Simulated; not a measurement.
## Structures of In3B: which is lowest?

Plane-wave DFT with scalar-relativistic PAW potentials, cutoff 420 eV, Γ-centred meshes chosen by cell and gap, Gaussian smearing with energies taken to zero width. Every cell was relaxed (cell and atoms) in a run of its own, within the symmetry of its start. Functional: PBE.

Relaxed structures (starts from databases or built by putting these elements on another compound's sites):
A. P6_3/mmc, 8 atoms in the computed cell, a = 5.156 Å, c = 7.885 Å; sites (symmetry × multiplicity) In -6m2 × 2 + 3m. × 4, B -6m2 × 2; start: built
B. R-3c, 8 atoms in the computed cell, a = 6.087 Å, c = 16.099 Å; sites (symmetry × multiplicity) In .2 × 18, B -3. × 6; start: built
C. Pm-3m, 4 atoms in the computed cell, a = 4.456 Å; sites (symmetry × multiplicity) In 4/mm.m × 3, B m-3m × 1; start: built

Task: Rank them by energy. Could pressure change the order?

Result:
```csv
structure,group,E − E(lowest) (meV/atom),V (Å³/atom),gap on mesh (eV)
B,R-3c,0.0,21.52,0.00
A,P6_3/mmc,272,22.69,0.00
C,Pm-3m,397,22.12,0.00
```

B is lowest, 272 meV/atom under A. The lowest is also the densest of these, so pressure wouldn't bring one of the others in at first order. Other structures may lie lower than all of these, and vibrations aren't counted.

Time and hardware: 3 timed runs behind this (PBE cell relaxation; inputs of 4 to 8 atoms) needed 26 s to 2 min of wall time each, on one thread of Arm Neoverse V2 or Intel Xeon 6975P-C (Granite Rapids). Launch command: `dft run input.yaml --threads 1 --pin off --max-ram 2560MiB --backend cpu --events-out ev --progress --plain --runs-dir out`. The hosts were shared, and the program was a development build.
